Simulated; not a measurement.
ZrSn2, a known structure type with other elements, at an estimated volume

```
CELL_PARAMETERS angstrom
4.16593 0.07342 -0.10854
1.93789 -8.02800 -0.10890
0.10771 -0.02744 -4.01959
ATOMIC_POSITIONS crystal
Sn 0.75623 0.50354 0.80555
Sn 0.26476 0.49061 0.30907
Zr 0.08512 0.80685 0.70887
Zr 0.90589 0.24196 0.27123
Sn 0.46187 0.14039 0.73216
Sn 0.59037 0.89925 0.29025
```

Level: r2SCAN, no spin polarisation; 500 eV; 5×3×5 (shifted by 0.5, 0.5, 0.5 steps) mesh; fermi-dirac occupations (width 0.1 eV); the program, fixed geometry.

Task: Where is the largest force?

Result: The largest is on Sn6: 3.40 eV/Å, components (-1.03, 1.02, 3.08). It makes 146° with the line to a nearest neighbour, Sn5 at 2.65 Å, pointing away from it.

Task: Is the cell too large or too small?

Result: The pressure is 9.0 GPa (compression positive), so with the atoms held at these fractions the cell would first expand; the forces are large, so a full relaxation may end otherwise. The principal stresses 4.4, 8.7, 13.8 GPa differ, so its shape would change too.

Task: Describe some of the short contacts.

Result: Sn–Sn at 2.65 Å: least valence density 0.39 e/Å³ and ELF 0.41 there. Zr–Sn at 2.70 Å: least valence density 0.39 e/Å³ and ELF 0.41 there. These are pseudo-fields; inside the PAW spheres they differ from the all-electron ones.

Task: Is it stable against the elements?

Result: -0.17 eV an atom against the elements' usual phases (free molecules for gases, crystals otherwise, with no correction for O₂ or N₂), so it is bound against them; other compounds may still compete. Relaxing would lower it.

Task: Metal or insulator?

Result: It is a metal on this mesh, though the bands barely overlap, with about 0.99 states/eV a cell as the mean within 0.25 eV of the Fermi level, mostly Zr d (57 %) and Sn p (32 %).

Origin: a known structure type with other elements, at an estimated volume, so it need not be a known compound. Caveats: the k mesh is coarse if the cell is a metal; atoms or cell far from equilibrium.

The run behind this (6 atoms in its input) needed 35 s of wall time on one thread (processor not recorded). Launch command: `dft run input.yaml --threads 1 --pin off --max-ram 2560MiB --backend cpu --events-out ev --progress --plain --runs-dir out`. The program was a development build.
